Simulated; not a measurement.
# Relaxing osmium (A15)

Computed with DFT, RPBE, plane waves (420 eV) with PAW, scalar-relativistic. The PAW files were generated under PBE, with cores re-solved for the functional.

k-point mesh 5×5×5, Fermi-Dirac smearing 0.1 eV, no spin polarisation. Cell and atoms relax.

Starting structure:

```yaml
crystal:
  lattice:
    - [4.8192990678, 0.0, 0.0]
    - [0.0, 4.8192990678, 0.0]
    - [0.0, 0.0, 4.8192990678]
  atoms:
    - { symbol: Os, position: [0.0, 0.0, 0.0] }
    - { symbol: Os, position: [0.5, 0.5, 0.5] }
    - { symbol: Os, position: [0.25, 0.0, 0.5] }
    - { symbol: Os, position: [0.75, 0.0, 0.5] }
    - { symbol: Os, position: [0.5, 0.25, 0.0] }
    - { symbol: Os, position: [0.5, 0.75, 0.0] }
    - { symbol: Os, position: [0.0, 0.5, 0.25] }
    - { symbol: Os, position: [0.0, 0.5, 0.75] }
hamiltonian:
  xc: rpbe
  pseudopotentials:
    kind: paw
    paw:
      Os: "pseudopotentials/Os.paw"
basis:
  ecutwfc: 420
  fft_grid_basis: typed
kpoints:
  mp_grid: { grid: [5, 5, 5], shift: [0, 0, 0] }
magnetization:
  spin_polarized: false
scf:
  occupations: { method: fermi_dirac, width: 0.1 }
relax:
  max_steps: 60
  f_tol: 0.01
  cell: {}
```

Q: What cell does the relaxation end in?

A: Pm-3n with a = 4.929 Å; 14.97 Å³ per atom against 13.99 at the start (7.0 %).

Q: How much energy does the relaxation gain?

A: 78.3 meV per atom.

Path of the relaxation (the plane waves are chosen anew near the end, which can shift the energy a little):

```csv
step,E − E(final) (meV/atom),V (Å³/atom),P (GPa),max force (eV/Å)
0,78.26,13.991,27.29,0.000
1,0.71,15.029,-1.24,0.000
2,0.47,14.975,-0.02,0.000
3,0.00,14.975,-0.06,0.000
4,0.00,14.972,0.00,0.000
5,0.00,14.972,0.00,0.000
```

The RPBE relaxation behind this (8 atoms in its input) took 10 s (wall time) on 4 threads of Arm Neoverse V1, with a peak memory of 0.52 GiB. Launch command: `dft run input.yaml --threads 4 --pin off --max-ram 8192MiB --backend cpu --events-out ev --progress --plain --runs-dir out`. The host was shared with other jobs. The program was a development build.
